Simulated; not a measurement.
This input for CaO in the zincblende structure was spoiled on purpose:

```yaml
crystal:
  lattice:
    - [0.0, 2.6064387314, 2.6064387314]
    - [2.6064387314, 0.0, 2.6064387314]
    - [2.6064387314, 2.6064387314, 0.0]
  atoms:
    - { symbol: Ca, position: [0.0, 0.0, 0.0] }
    - { symbol: O, position: [0.25, 0.25, 0.25] }
basis:
  ecutwfc: 500
  ecutrho_ratio: 4
kpoints:
  mp_grid: { grid: [8, 8, 8] }
hamiltonian:
  xc: r2scan
scf:
  occupations: { method: gaussian, width: 0.05 }
  max_iter: 100
output:
  FORCES: true
  stress: true
```

Launched as:
```sh
dft run input.yaml --threads 2 --pin off --max-ram 2662MiB --backend cpu --events-out ev --progress --plain --runs-dir out
```

Task: What is wrong with it?

Result: A misspelt key. Against the sound input: output.forces: "forces" → "FORCES" (the cap on iterations is only a precaution).

What the program printed:

```
Error: YAML parse error: error: line 20 column 3: unknown field `FORCES`, expected one of write_density, write_potential, write_potential_components, volumetric_format, write_bands, fatbands, populations, hubbard, elf, band_densities, bader, dos, optics, efg, charged_corrections, wannier, polarization, topological_invariants, transmission, current_voltage, crpa, pair_interaction, rpa_energy, embedding, core_levels, xc_energy_on_converged_density, boltztrap, local_orbitals, orbitals, eigenstates, states_by_energy, atomic_orbital_hamiltonian, active_space, given_orbital_levels, support_matrices, forces, stress, cutoff_correction, eigenvalues, band_residual_tolerance, publish_guard_bands
  --> <input>:20:3
   |
```

The input was refused before any iteration. It ran for 0.02 s on 2 threads of Arm Neoverse V2, on a shared host, peak memory 0.022 GiB. The run before the change (r²SCAN, 500 eV, 8×8×8 mesh) gave:

| run | P (GPa) | gap on the mesh (eV) | cell moment (μB) | largest force component (eV/Å) |
| --- | --- | --- | --- | --- |
| sound | 0.0 | 3.76 | – | 0.000 |

This is a trial structure: the heavier alkaline earths' oxides and chalcogenides take the rock-salt structure.

Of that run: Kohn–Sham gaps of semilocal functionals lie under measured ones, often by a third or more.
